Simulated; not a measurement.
## Equilibrium volume of TiSb by functional

```cif
data_structure
_symmetry_space_group_name_H-M 'F-43m'
_symmetry_Int_Tables_number 216
_cell_length_a 6.2630
_cell_length_b 6.2630
_cell_length_c 6.2630
_cell_angle_alpha 90.000
_cell_angle_beta 90.000
_cell_angle_gamma 90.000
_cell_volume 245.67
loop_
_atom_site_label
_atom_site_type_symbol
_atom_site_symmetry_multiplicity
_atom_site_Wyckoff_symbol
_atom_site_fract_x
_atom_site_fract_y
_atom_site_fract_z
_atom_site_occupancy
Ti1 Ti 4 a 0.00000 0.00000 0.00000 1
Sb1 Sb 4 d 0.25000 0.25000 0.75000 1
```

The runs use the primitive cell with vectors (0.000, 3.131, 3.131), (3.131, 0.000, 3.131), (3.131, 3.131, 0.000) Å, to which the k mesh refers.

The structure comes from a relaxation in the same program, started in the zincblende type, and has space group F-43m. Whether it is a known phase or the ground state wasn't checked.

Spin polarisation is left out, and whether a magnetic state lies lower isn't shown here.

Spin–orbit coupling is left out, though it moves levels of the heavy atoms by tenths of an eV or more.

All-electron LAPW, scalar-relativistic.

The runs use a Γ-centred 9×9×9 k mesh, Fermi–Dirac smearing of 0.05 eV, basis error target 0.5 meV/atom, no spin polarisation.

With PBE, a Birch–Murnaghan fit over five volumes gives V0 = 30.70 Å³/atom, B0 = 53.3 GPa and B0′ = 4.18. At the listed cell (30.71 Å³/atom) the functionals give these pressures:

```json
{"functional": "PBE", "P (GPa)": "-0.02"}
{"functional": "LDA", "P (GPa)": "-3.98"}
{"functional": "PBEsol", "P (GPa)": "-2.33"}
{"functional": "r²SCAN", "P (GPa)": "-0.65"}
```

(1) Taking the stiffness at this cell, B = B0 + B0′P = 53.2 GPa, to hold for all functionals, estimate each one's zero-pressure volume for this shape.

(2) A second r²SCAN run at V/V(cell) = 0.96 gives 1.80 GPa. Use both r²SCAN points to improve its estimate.

Results:

(1) Murnaghan's form from the cell, V0 = V (1 − B0′P/B)^(−1/B0′), gives LDA 28.77, PBEsol 29.49, r²SCAN 30.34 Å³/atom, against 30.70 for PBE; in length, LDA -2.1 %, PBEsol -1.3 %, r²SCAN -0.4 % from PBE. Each functional's own stiffness differs, by 20 to 30 % at times, and the shifts of volume are uncertain by as much.

(2) The mean modulus over that step is −ΔP/Δln V = 60 GPa. A Murnaghan curve with the same B0′ through both points has B0 = 58 GPa and V0 = 30.36 Å³/atom, which confirms the first estimate of 30.34.

Time and hardware: 9 timed runs behind this (inputs of 2 atoms) took 15 to 28 s of wall time each (median 20 s), on one thread (processor not recorded). Launch command: `dft run input.yaml --threads 1 --pin off --max-ram 2048MiB --backend cpu --events-out ev --progress --plain --runs-dir out`. The program was a development build.
